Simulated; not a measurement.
## ZnO: a bulk modulus from differences

The cell was found from a structure generator's guess, not taken from experiment.

The calculation used DFT PBE, scalar-relativistic, plane waves, PAW. Plane waves to 420 eV, a 12×12×4 mesh through Γ for the 8-atom cell and 0.02 eV Gaussian smearing; no spin polarisation.

```cif
data_structure
_symmetry_space_group_name_H-M 'P 1'
_symmetry_Int_Tables_number 1
_cell_length_a 3.2718
_cell_length_b 3.2718
_cell_length_c 10.6300
_cell_angle_alpha 90.000
_cell_angle_beta 90.000
_cell_angle_gamma 120.000
_cell_volume 98.55
loop_
_atom_site_label
_atom_site_type_symbol
_atom_site_fract_x
_atom_site_fract_y
_atom_site_fract_z
_atom_site_occupancy
Zn1 Zn 0.66667 0.33333 0.84410 1
Zn2 Zn 0.33333 0.66667 0.34410 1
Zn3 Zn 0.00000 0.00000 0.59431 1
Zn4 Zn 0.00000 0.00000 0.09431 1
O1 O 0.66667 0.33333 0.65592 1
O2 O 0.33333 0.66667 0.15592 1
O3 O 0.00000 0.00000 0.40568 1
O4 O 0.00000 0.00000 0.90568 1
```

The cell was set to several volumes, with shape and atoms relaxed at each where symmetry leaves them free. Pressure is positive in compression, and energies count from the lowest row.

| row | V (Å³/atom) | P (GPa) | ΔE (meV/atom) | gap on mesh (eV) |
| --- | --- | --- | --- | --- |
| 1 | 10.840 | 21.88 | 89.9 | 0.86 |
| 2 | 11.210 | 14.98 | 47.6 | 0.82 |
| 3 | 11.579 | ? | ? | ? |
| 4 | 11.949 | 4.20 | 4.7 | 0.73 |
| 5 | 12.318 | 0.00 | 0.0 | 0.69 |
| 6 | 12.688 | -3.57 | 4.2 | 0.65 |
| 7 | 13.057 | -6.60 | 16.0 | 0.60 |
| 8 | 13.550 | -9.95 | 41.7 | 0.55 |

Question: Find B = −V·ΔP/ΔV from rows 4 and 6 and from rows 1 and 2, and from the two its slope B′ and its value B0 at zero pressure.

Answer: Rows 4 and 6 give −(11.949 + 12.688)/2 × (-3.57 − (4.20))/(12.688 − 11.949) = 129.5 GPa at a mean pressure of 0.32 GPa. Rows 1 and 2 give −(10.840 + 11.210)/2 × (14.98 − (21.88))/(11.210 − 10.840) = 205.6 GPa at a mean pressure of 18.43 GPa. So B′ = (205.6 − 129.5)/(18.43 − (0.32)) = 4.20 and B0 = 129.5 − 4.20 × (0.32) = 128.2 GPa. A third-order Birch–Murnaghan fit to all the energies gives B0 = 128.9 GPa and B′ = 4.4.

Question: Estimate the pressure and energy of row 3.

Answer: From row 5, V0 = 12.318 × (1 + (0.00)/128.2) = 12.318 Å³/atom. Murnaghan's form P = (B0/B′)·[(V0/V)^B′ − 1] gives (128.2/4.20) × [(12.318/11.579)^4.20 − 1] = 9.06 GPa; the computed pressure is 9.15 GPa, so the estimate is off by -0.09 GPa. The work of compression from row 4, with the mean of the two pressures, gives ΔE = 4.7 + (9.06 + 4.20)/2 × (11.949 − 11.579)/160.2 × 1000 = 20.0 meV/atom (1 eV/Å³ = 160.2 GPa); the computed value is 20.0 meV/atom.

Question: Fit the gap against pressure through the other rows and estimate it at the computed pressure of row 3.

Answer: Over the 7 rows the mean pressure is 2.9914 GPa and the mean gap is 0.700 eV. The sums of products of deviations are S_xx = 813.4 and S_xy = 7.755, so the slope is 7.755/813.4 = 0.009534 (r = 0.99, rms misfit 0.02 eV). At 9.15 GPa the line gives 0.700 + (0.009534) × (9.15 − 2.9914) = 0.76 eV. The computed value is 0.77 eV, so the line is off by -0.01 eV, less than the largest miss among the fitted rows (0.03 eV).

Kohn–Sham gaps at this level usually fall short of measured ones. All volumes keep the k mesh of the relaxed cell. A later test with randomly moved atoms came back to the same energy, though modes that don't fit the test's cell weren't probed.

Wall-clock times with 8 atoms in the input, where recorded: PBE cell relaxation, 5.2 s; PBE fixed-volume relaxation (7 runs), 4.6 to 6.5 s each. They ran on 4 threads of AMD EPYC 9R45 (Zen 5). Launch command: `dft run input.yaml --threads 4 --pin off --max-ram 8192MiB --backend cpu --events-out ev --progress --plain --runs-dir out`. Each time covers all that its run computed. The hosts were shared, so the times are rough. The program was a development build.
